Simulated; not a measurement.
The calculation used DFT PBE, scalar-relativistic, plane waves, PAW. All cells share a 420 eV cutoff and Γ-centred k meshes spaced about 0.3 Å⁻¹ or finer (0.25 for metals, 2π included). No spin polarisation in the final relaxations.

Temperature and zero-point effects are left out. All come from trial cells, and lower structures may exist.

Task: These unrelaxed guesses for ZrPd2Se5 are each relaxed within their symmetry. Order them by the energy at which they end, lowest first.
A.

Space group Cmcm (No. 63). a = 3.520 Å, b = 12.930 Å, c = 15.760 Å, α = 90.00°, β = 90.00°, γ = 90.00°
```csv
atom,site,symmetry,x,y,z
Zr,4c,m2m,0.5000,0.2011,0.2500
Pd,8f,m..,0.0000,0.2213,0.1104
Se,8f,m..,0.5000,0.0804,0.1380
Se,4c,m2m,0.0000,0.3271,0.2500
Se,8f,m..,0.5000,0.3544,0.0491
```

B.

Space group Cmcm (No. 63). a = 4.670 Å, b = 12.270 Å, c = 12.500 Å, α = 90.00°, β = 90.00°, γ = 90.00°
```csv
atom,site,symmetry,x,y,z
Zr,4c,m2m,0.5000,0.3100,0.7500
Pd,8f,m..,0.0000,0.1350,0.9350
Se,8f,m..,0.5000,0.4520,0.8850
Se,8f,m..,0.5000,0.1880,0.9300
Se,4c,m2m,0.5000,0.2650,0.2500
```

C.

Space group Pmmn:1 (No. 59). a = 4.410 Å, b = 13.830 Å, c = 5.870 Å, α = 90.00°, β = 90.00°, γ = 90.00°
| atom | site | symmetry | x | y | z |
| --- | --- | --- | --- | --- | --- |
| Zr | 2b | mm2 | 0.0000 | 0.5000 | 0.1408 |
| Pd | 4e | m.. | 0.5000 | 0.3479 | 0.3922 |
| Se | 4e | m.. | 0.5000 | 0.3645 | 0.0580 |
| Se | 2a | mm2 | 0.5000 | 0.5000 | 0.5198 |
| Se | 4e | m.. | 0.0000 | 0.6770 | 0.5123 |

D.

Space group P-3m1 (No. 164). a = 3.750 Å, b = 3.750 Å, c = 14.700 Å, α = 90.00°, β = 90.00°, γ = 120.00°
```json
{"atom": "Zr", "site": "1a", "symmetry": "-3m.", "x": "0.0000", "y": "0.0000", "z": "0.0000"}
{"atom": "Pd", "site": "2d", "symmetry": "3m.", "x": "0.3333", "y": "0.6667", "z": "0.4000"}
{"atom": "Se", "site": "2d", "symmetry": "3m.", "x": "0.6667", "y": "0.3333", "z": "0.3050"}
{"atom": "Se", "site": "1b", "symmetry": "-3m.", "x": "0.0000", "y": "0.0000", "z": "0.5000"}
{"atom": "Se", "site": "2d", "symmetry": "3m.", "x": "0.3333", "y": "0.6667", "z": "0.1080"}
```

Result: D (ends in P-3m1, 0 meV/atom), C (ends in Pmmn, 23 meV/atom), A (ends in Cmcm, 55 meV/atom), B (ends in Cmcm, 85 meV/atom).

Weakly bound directions are ill-defined at this level, which has no dispersion term (P-3m1, Pmmn, Cmcm at 24.2 Å³/atom), and this can change margins and order among such cells. Cells relaxed within their symmetry can be saddle points. Some types were kept out of the candidates beforehand, so the set may lack a known form.

Timing: 8 of the runs behind this (PBE cell relaxation; inputs of 8 to 16 atoms) took 12 s to 8 min of wall time each (median 1.9 min), on 1 to 4 threads of Intel Xeon 6975P-C (Granite Rapids) or Intel Xeon Platinum 8259CL (Skylake/Cascade Lake). Launch command of the longest: `dft run input.yaml --threads 1 --pin off --max-ram 2560MiB --backend cpu --events-out ev --progress --plain --runs-dir out`. The hosts were shared with other jobs. The program was a development build.
